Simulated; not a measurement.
# Is this Si4Ni3Pt structure a true minimum?

The cell was found from a structure generator's guess, not taken from experiment.

All numbers below come from an electronic-structure code, DFT PBE, scalar-relativistic, plane waves, PAW. Settings: cutoff 420 eV, Γ-centred mesh 8×8×8 on the computed 8-atom cell, Gaussian smearing of 0.10 eV; no spin polarisation.

The cell below (8 atoms, space group P4mm (No. 99)) is relaxed within its symmetry.

```
Si Ni Pt
1.0
     4.57589    0.00000    0.00000
     0.00000    4.57589    0.00000
     0.00000    0.00000    4.81888
Si Ni Pt
4 3 1
Direct
  0.00000 0.50000 0.84865
  0.50000 0.00000 0.84865
  0.00000 0.00000 0.15393
  0.50000 0.50000 0.16557
  0.00000 0.50000 0.33213
  0.50000 0.00000 0.33213
  0.00000 0.00000 0.65976
  0.50000 0.50000 0.65916
```

For the test it was strained at random (σ = 1.5 % a component), the atoms were moved at random (σ = 0.10 Å), and all was relaxed again on a coarse 6×6×4 mesh (in the run’s order of axes) with 0.20 eV smearing, with no symmetry imposed.

Spin–orbit coupling, which can matter for Pt, is left out. Trial moments died out on the coarse mesh, so the last step has no spin; another magnetic start might hold.

Problem. Does it come back?

Solution. It returns, within 1 meV/atom of the unmoved cell on that mesh and with the same symmetry when read at 0.1 Å. So it is stable against the distortions that fit this cell and that this random move excites. Modes that don't fit the cell aren't tested.

Wall times with 8 atoms in the input, where recorded: PBE single point (2 runs), 9.1 to 20 s each; PBE cell relaxation (2 runs), 89 s to 2.7 min each. They ran on 4 threads of Intel Xeon at 2.5 GHz (Skylake/Cascade Lake). Launch command: `dft run input.yaml --threads 4 --pin off --max-ram 8192MiB --backend cpu --events-out ev --progress --plain --runs-dir out`. The times give a sense of scale, and aren't a controlled comparison. The hosts were shared, and the program was a development build.
